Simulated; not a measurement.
**⁹¹Zr NMR of the central transition in Zr3N4 at a changed volume**

Cell: an entry of the Crystallography Open Database (COD), relaxed with PBE at fixed cell and then changed (volume scaled by 1.02, ions relaxed).

```xyz
14
Lattice="-3.3923 3.3923 3.3923 3.3923 -3.3923 3.3923 3.3923 3.3923 -3.3923" Properties=species:S:1:pos:R:3 pbc="T T T"
Zr    2.5442    0.0000    1.6962
Zr    1.6962    2.5442    0.0000
Zr    0.8481    0.0000    5.0885
Zr    5.0885    0.8481    0.0000
Zr    0.0000    1.6962    2.5442
Zr    0.0000    5.0885    0.8481
N     0.4537    0.4537    0.4537
N    -1.2425    1.2425    4.6348
N    -0.4537    2.9386    0.4537
N     4.6348   -1.2425    1.2425
N     0.4537   -0.4537    2.9386
N     2.1498    2.1498    2.1498
N     2.9386    0.4537   -0.4537
N     1.2425    4.6348   -1.2425
```

Atoms are numbered from 1 in the order listed; like atoms form one site, named after its first atom.

Level of theory: DFT, PBE, plane waves and PAW, scalar-relativistic, 420 eV cutoff, Γ-centred 6×6×6 k-points, Fermi–Dirac smearing 0.02 eV.

⁹¹Zr has I = 5/2 and Q = -176.0 mb (Pyykkö 2018); at 14.1 T its Larmor frequency is ν₀ = 56.0 MHz. Only the quadrupole interaction is simulated: positions count from each site's isotropic chemical shift, and shift anisotropy, dipolar and J coupling are left out.

Q: Simulate the second-order pattern (static powder, Gaussian broadening 30 kHz) of site Zr (8 N at 2.23–2.47 Å).

A: The calculation gives C_Q = -47.3 MHz and η = 0.00, so ν_Q = 7.09 MHz and the centre of gravity lies at -4265 ppm (-239 kHz).

```csv
offset (kHz),height
-866.3,0
-806.1,91
-745.9,100
-685.8,64
-625.6,52
-565.4,46
-505.3,41
-445.1,39
-384.9,37
-324.7,36
-264.6,34
-204.4,34
-144.2,33
-84.0,33
-23.9,33
36.3,26
96.5,27
156.7,29
216.8,32
277.0,37
337.2,45
397.3,71
457.5,65
517.7,0
```

An axis of threefold or higher order runs through Zr, so V_zz lies along it and η is zero.

Without spin–orbit coupling (the program notes it for Zr) the gradients can shift by some per cent, and by up to a factor of two, as the program warns.

Cost: the run behind this (14 atoms in its input) took 16 s on 4 threads of Intel Xeon Platinum 8259CL (Skylake/Cascade Lake), with a peak memory of 0.74 GiB. Launch command: `dft run input.yaml --threads 4 --pin off --max-ram 8192MiB --backend cpu --events-out ev --progress --plain --runs-dir out`. The host was shared with other jobs. The program was a development build.
